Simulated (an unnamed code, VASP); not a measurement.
**Cu: VASP beside the unnamed code**

```
Cu
1.0
     5.10531    0.00000    0.00000
     2.55266    4.42133    0.00000
     0.00000    0.00000   17.16847
Cu
12
Direct
  0.16667 0.16667 0.05825
  0.66667 0.16667 0.05825
  0.16667 0.66667 0.05825
  0.66667 0.66667 0.05825
  0.83333 0.33333 0.17413
  0.33333 0.33333 0.17413
  0.83333 0.83333 0.17413
  0.33333 0.83333 0.17413
  0.00000 0.00000 0.29005
  0.50000 0.00000 0.29005
  0.00000 0.50000 0.29005
  0.50000 0.50000 0.29005
```

Alike in both runs: functional PBE; dispersion D3(BJ); k mesh 2 × 2 × 1; occupations fermi-dirac, width 0.1 eV; no spin polarisation.

The unnamed code relaxed the structure, and its values are those at the end. VASP's run is a single point on that final structure, the one shown.

```csv
,VASP,unnamed code
version,VASP 6.6.1,unnamed code
potentials or method,"VASP PAW PBE potentials, release 64 (Cu)","scalar-relativistic, plane waves, PAW"
plane-wave cutoff (eV),520,420
valence electrons in the cell,132,228
```

```csv
,VASP,unnamed code,unnamed code less VASP
rms of the force components (eV/Å),0.047,0.037,-0.0098
dispersion energy (meV/atom),-392.2,-392.3,-0.05
```

The two sets of potentials don't hold the same shells in valence. The unnamed code warned: «symmetry_narrowed_by_constraints».

Caveats: the k mesh is coarse (spacing up to 0.71 Å⁻¹), so the values aren't converged.

How long it took:

|  | VASP | unnamed code |
| --- | --- | --- |
| wall time | not given | 11 s |
| run on | 1 core | 2 threads |
| processor | Intel Xeon 6975P-C (Granite Rapids) | Arm Neoverse V2 |
| launch command | `mpirun -np 1 vasp_std > vasp.out` | `dft run input.yaml --threads 2 --pin off --max-ram 5120MiB --backend cpu --events-out ev --progress --plain --runs-dir out` |

Each time is that of a single run on a host shared with other jobs, which can slow it. The unnamed code's time covers its whole relaxation, of 3 steps. The unnamed code was a development build.
